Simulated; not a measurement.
TaSe2 and its competing phases

Computed with DFT PBE, scalar-relativistic, plane waves, PAW. All cells share a 420 eV cutoff and Γ-centred k meshes spaced at most about 0.3 Å⁻¹ (about 0.25 or finer for metals, 2π included). No spin polarisation.

Formation energies are uncorrected and refer to the elements' standard structures at the same level.

All energies are static (0 K, no zero-point motion). The k mesh leaves some 4 meV/atom of noise in the energy of each metallic cell. Weakly bound directions are ill-defined at this level, which has no dispersion term (P6_3/mmc), and this can change margins and order among such cells. These runs have no spin–orbit coupling, which can matter for Ta. In p-3m1 an odd number of electrons in the primitive cell allows no gap without spin; a larger cell or a magnetic state could open one. A magnetic state wasn't ruled out in cells without spin, among them p-3m1. The reference form of Se is held partly by dispersion forces, which this level lacks.

The competitors are the elements and 5 reference phases of this chemical system (from databases or known types: Ta2Se, Ta2Se3, TaSe, TaSe2, TaSe3), relaxed at the same level; other known phases may be missing.

The candidate was reached from: TmS2 type. Only a and b repeat, and vacuum parts the sheet from its images along c.

```
Ta Se
1.0
     3.50211    0.00000    0.00000
    -1.75106    3.03292    0.00000
     0.00000    0.00000   29.56219
Ta Se
1 2
Cartesian
  0.0000 0.0000 8.5000
  1.7511 1.0110 10.1512
  0.0000 2.0219 6.8488
```

Question: Where does it stand against these competitors?

Answer: Not the lowest form: another structure of the same formula lies lower. Its formation energy is -0.794 eV/atom. The lowest competing phase at this composition is this:

```json
{"phase": "TaSe2", "space group": "P6_3/mmc (No. 194)", "source": "Materials Project", "share of atoms": "1.0000", "ΔE_f (eV/atom)": "-0.821"}
```

The candidate lies 27 meV/atom above this phase. The rivals are bulk phases, so the margin includes the cost of making a free sheet. Whether it is a true minimum wasn't tested by phonons.
